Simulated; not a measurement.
Method: DFT PBE, scalar-relativistic, plane waves, PAW. Settings: cutoff 420 eV, Γ-centred meshes spaced at most about 0.3 Å⁻¹, and about 0.25 Å⁻¹ or finer for metals (2π included), Gaussian smearing. No spin polarisation.

All energies are static (0 K, no zero-point motion).

Compare these two cells of Mg₃ZrN, each relaxed at this level.

A.

```cif
data_structure
_symmetry_space_group_name_H-M 'P4/nmm:1'
_symmetry_Int_Tables_number 129
_cell_length_a 3.2347
_cell_length_b 3.2347
_cell_length_c 17.7033
_cell_angle_alpha 90.000
_cell_angle_beta 90.000
_cell_angle_gamma 90.000
_cell_volume 185.23
loop_
_atom_site_label
_atom_site_type_symbol
_atom_site_symmetry_multiplicity
_atom_site_Wyckoff_symbol
_atom_site_fract_x
_atom_site_fract_y
_atom_site_fract_z
_atom_site_occupancy
Mg1 Mg 2 c 0.50000 0.00000 0.80768 1
Mg2 Mg 2 c 0.50000 0.00000 0.56268 1
Mg3 Mg 2 c 0.00000 0.50000 0.68671 1
Zr1 Zr 2 c 0.00000 0.50000 0.93752 1
N1 N 2 c 0.50000 0.00000 0.93643 1
```

B.

```cif
data_structure
_symmetry_space_group_name_H-M 'P4/mmm'
_symmetry_Int_Tables_number 123
_cell_length_a 3.2048
_cell_length_b 3.2048
_cell_length_c 8.7973
_cell_angle_alpha 90.000
_cell_angle_beta 90.000
_cell_angle_gamma 90.000
_cell_volume 90.35
loop_
_atom_site_label
_atom_site_type_symbol
_atom_site_symmetry_multiplicity
_atom_site_Wyckoff_symbol
_atom_site_fract_x
_atom_site_fract_y
_atom_site_fract_z
_atom_site_occupancy
Mg1 Mg 2 h 0.50000 0.50000 0.74328 1
Mg2 Mg 1 b 0.00000 0.00000 0.50000 1
Zr1 Zr 1 a 0.00000 0.00000 0.00000 1
N1 N 1 c 0.50000 0.50000 0.00000 1
```

Question: Which is lower in energy, and by how much?

Answer: A is lower, by 107 meV/atom. A has space group P4/nmm (No. 129), 18.5 Å³/atom and no gap on its mesh; B has space group P4/mmm (No. 123), 18.1 Å³/atom and no gap. Counting Mg or Zr atoms around N (for each partner element, those within 1.25 times its shortest distance or 1.15 times the sum of covalent radii, where it is the nearest in units of that sum or under 1.3; a plus sign parts groups by distance over the sum of covalent radii), A has N 5+1 and B has N 4+2. Both come from invented guesses.

A magnetic state wasn't ruled out in cells without spin, among them P4/mmm. Cells relaxed within their symmetry can be saddle points.
